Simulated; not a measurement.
input.yaml

```yaml
crystal:
  lattice:
    - [3.787165441, 0.0, 0.0]
    - [-1.8935827205, 3.2797814803, 0.0]
    - [0.0, 0.0, 12.0620934035]
  atoms:
    - { symbol: La, position: [0.0, 1.0, 0.0] }
    - { symbol: La, position: [0.0, 1.0, 0.5] }
    - { symbol: La, position: [0.3333333333, 0.6666666667, 0.75] }
    - { symbol: La, position: [0.6666666667, 0.3333333333, 0.25] }
hamiltonian:
  xc: r2scan
  pseudopotentials:
    kind: paw_fr
    paw:
      La: "pseudopotentials/La.paw"
basis:
  ecutwfc: 500
  fft_grid_basis: typed
kpoints:
  mp_grid: { grid: [10, 10, 3], shift: [0, 0, 0] }
magnetization:
  noncollinear: true
  spin_orbit: true
scf:
  occupations: { method: fermi_dirac, width: 0.1 }
```

Output

```
Engine: dft, x86_64-unknown-linux-gnu
Pseudopotentials: kind: paw_fr
Pseudopotential: La, paw_fr, valence charge 11, recommended cutoff 500 eV (meta_gga) 
Functional definition: r2SCAN
  parameter k0 = 0.174
  parameter k1 = 0.065
  parameter a1 = 4.9479
  exchange = r2scan_x(k0 = k0, k1 = k1, a1 = a1)
  correlation = r2scan_c
non-collinear run that drives no moment, with spin-orbit: no starting moment large enough to seed its density (crystal.atoms[].spin), no starting occupations that ask for one, no magnetisation constraint and no magnetic field, so the semilocal B_xc is pinned to zero
Crystal: 4 atoms, lattice volume = 149.824 Å³
Basis set: ecut = 500 eV, 3787 PW (Γ), exchange–correlation on 120×120×360 points (64 copies of the dense FFT grid, shifted against one another)
Bands: 54, of which v1, the nominal top of the filled ones, is band 44 counted from 1 (43 counted from 0)
Symmetry: 24 space group operations + 24 with time reversal
Magnetic group: BNS 194.264 (UNI 1494), of the structure as read, at distance tolerance 5.3e-5 Å
k-points: 28 of 300
Projection manifold: j_resolved (fully-relativistic pseudo-atomic orbitals)
Non-local potential: La, projectors of the file, l = 0: 3, l = 1: 4, l = 2: 4, l = 3: 6
PAW form: soft (Blöchl's): semilocal exchange-correlation on the pseudo side does not see the compensation charge
PAW frozen core: La, regenerated for the run's functional (the file was generated under x = pbe(κ = 0.804, μ = 0.2195149727645171), c = pbe(β = 0.06672455060314922))
PAW one-centre angular grid: La, 974 points (default); XC on 285 of its mesh's 2815 points in the sphere
Initial density: superposition of atomic densities (chi_scale 0.1, normalization cell)
Initial wavefunctions: pseudopotential atomic-orbital guess
Functional: x = r2scan, c = r2scan; τ floored in thin density (d = 2e-4 eV/Å³)
iter 1 solved again at ethr=2.70e-3 eV; its pass at ethr=3.10e-3 eV (dr2=1.19e0 eV) is discarded
SCF iter   1: F=—  HF=-25002.994074 eV  |F-HF|=—  |Δ(HF+E_count)|=         —  Δρ=2.66e-2  dr2=1.20e0  dr2_τ=2.37e-3  dr2_m=0.00e0 (ungated)  ethr=2.70e-3  |M|=0.00e0 ∫|m|=0.00e0 μB  |m|>n=0.0e0 m-floor=0.0e0 τ_xc=0.0e0  β_m=0.30  ⟨swp⟩=1.0  Hψ=5963  notcnv=0
spin=Noncollinear: Kerker preconditioning applied to the charge; magnetization (m_x, m_y, m_z) channels mix plain (no charge-response kernel on spin).
SCF iter   2: F=—  HF=-25003.011563 eV  |F-HF|=—  |Δ(HF+E_count)|=   1.75e-2  Δρ=1.92e-2  dr2=6.31e-1  dr2_τ=3.35e-3  dr2_m=0.00e0 (ungated)  ethr=2.70e-3  |M|=0.00e0 ∫|m|=0.00e0 μB  |m|>n=0.0e0 m-floor=0.0e0 τ_xc=0.0e0  β_m=0.64  ⟨swp⟩=3.1  Hψ=1322  notcnv=0
SCF iter   3: F=—  HF=-25002.766642 eV  |F-HF|=—  |Δ(HF+E_count)|=   2.45e-1  Δρ=1.96e-3  dr2=8.84e-3  dr2_τ=5.01e-5  dr2_m=0.00e0 (ungated)  ethr=1.43e-3  |M|=0.00e0 ∫|m|=0.00e0 μB  |m|>n=0.0e0 m-floor=0.0e0 τ_xc=0.0e0  β_m=0.79  ⟨swp⟩=4.8  Hψ=1596  notcnv=0
SCF iter   4: F=—  HF=-25002.773055 eV  |F-HF|=—  |Δ(HF+E_count)|=   6.41e-3  Δρ=8.42e-4  dr2=1.08e-3  dr2_τ=4.22e-6  dr2_m=0.00e0 (ungated)  ethr=2.01e-5  |M|=0.00e0 ∫|m|=0.00e0 μB  |m|>n=0.0e0 m-floor=0.0e0 τ_xc=0.0e0  β_m=0.90  ⟨swp⟩=2.9  Hψ=1592  notcnv=0  defer=4
SCF iter   5: F=—  HF=-25002.773402 eV  |F-HF|=—  |Δ(HF+E_count)|=   3.47e-4  Δρ=2.31e-4  dr2=9.81e-5  dr2_τ=4.46e-7  dr2_m=0.00e0 (ungated)  ethr=2.45e-6  |M|=0.00e0 ∫|m|=0.00e0 μB  |m|>n=0.0e0 m-floor=0.0e0 τ_xc=0.0e0  β_m=0.95  ⟨swp⟩=3.0  Hψ=1471  notcnv=0
SCF iter   6: F=—  HF=-25002.773526 eV  |F-HF|=—  |Δ(HF+E_count)|=   1.24e-4  Δρ=5.33e-5  dr2=7.81e-6  dr2_τ=6.68e-8  dr2_m=0.00e0 (ungated)  ethr=2.23e-7  |M|=0.00e0 ∫|m|=0.00e0 μB  |m|>n=0.0e0 m-floor=0.0e0 τ_xc=0.0e0  β_m=0.97  ⟨swp⟩=2.1  Hψ=1215  notcnv=0
SCF iter   7: F=—  HF=-25002.773530 eV  |F-HF|=—  |Δ(HF+E_count)|=   3.59e-6  Δρ=1.95e-5  dr2=1.77e-6  dr2_τ=1.37e-8  dr2_m=0.00e0 (ungated)  ethr=1.77e-8  |M|=0.00e0 ∫|m|=0.00e0 μB  |m|>n=0.0e0 m-floor=0.0e0 τ_xc=0.0e0  β_m=0.99  ⟨swp⟩=2.4  Hψ=1469  notcnv=0
SCF iter   8: F=—  HF=-25002.773530 eV  |F-HF|=—  |Δ(HF+E_count)|=   3.12e-7  Δρ=7.92e-6  dr2=1.13e-7  dr2_τ=3.00e-10  dr2_m=0.00e0 (ungated)  ethr=4.02e-9  |M|=0.00e0 ∫|m|=0.00e0 μB  |m|>n=0.0e0 m-floor=0.0e0 τ_xc=0.0e0  β_m=0.99  ⟨swp⟩=2.0  Hψ=949  notcnv=0
SCF iter   9: F=-25002.773530 eV  HF=-25002.773530 eV  |F-HF|=5.64e-9  |Δ(HF+E_count)|=   1.00e-7  Δρ=1.80e-6  dr2=3.72e-9  dr2_τ=4.64e-11  dr2_m=0.00e0 (ungated)  ethr=2.27e-10  |M|=0.00e0 ∫|m|=0.00e0 μB  |m|>n=0.0e0 m-floor=0.0e0 τ_xc=0.0e0  ⟨swp⟩=3.0  Hψ=1642  notcnv=0
SCF 1 converged in 9 iterations: F = -25002.773530 eV  dr2 = 3.72e-9
SCF converged after 9 iterations
Magnetization: |M| = 0.0000 μB,  M = (+0.0000, +0.0000, +0.0000) μB
Absolute magnetization: 0.0000 μB (∫|m|)
  site 0: m = (+0.0000, +0.0000, +0.0000) μB, |m| = 0.0000 μB  (R = 1.54 Å)
  site 1: m = (+0.0000, +0.0000, +0.0000) μB, |m| = 0.0000 μB  (R = 1.54 Å)
  site 2: m = (+0.0000, +0.0000, +0.0000) μB, |m| = 0.0000 μB  (R = 1.54 Å)
  site 3: m = (+0.0000, +0.0000, +0.0000) μB, |m| = 0.0000 μB  (R = 1.54 Å)
Free energy (F): -25002.773530 eV
Harris-Foulkes:  -25002.773530 eV  (|F-HF|=5.64e-9)
Internal energy: -25002.578772 eV  (E = F + TS)
E sigma→0 (E₀):  -25002.676151 eV
Entropy (-TS):   -0.194759 eV (-48.690 meV/atom)
Fermi energy:    11.023147 eV
--- Per-component energies (eV) ---
  E_band       = -211.058617
  E_kinetic    = 770.567564
  E_local      = -1341.089677  (includes V_loc(G=0)·N_el)
  E_nonlocal   = 370.974294
  E_hartree    = 421.780777
  E_xc         = -526.944595
  E_vxc        = -640.230496  (∫ρ·V_xc dr)
  E_paw        = -21690.321132  (= ΣΔE_a)
  E_vpaw       = -248.177386  (= ΣTr[D̂ρ^β])
  E_aug_tail   = 0.000000  (compensation charges beyond the density's cutoff)
  E_vtau       = 33.335791  (kinetic-family band-sum trace: ∫τ·v_τ [+ j·A + Jᵃ·Aᵃ] dr)
  E_ewald      = -3007.817677
  E_core_change = 0.271673  (= ΣΔE_core)
  E_smearing   = -0.194759  (= −TS)
  E_closure    = 0.000000  (closes the sum)
  Σ components = -25002.773530   (vs F -25002.773530, Δ=0.00e0)
```

The run behind this (4 atoms in its input) took 2.1 min on one thread (processor not recorded). The program was a development build.
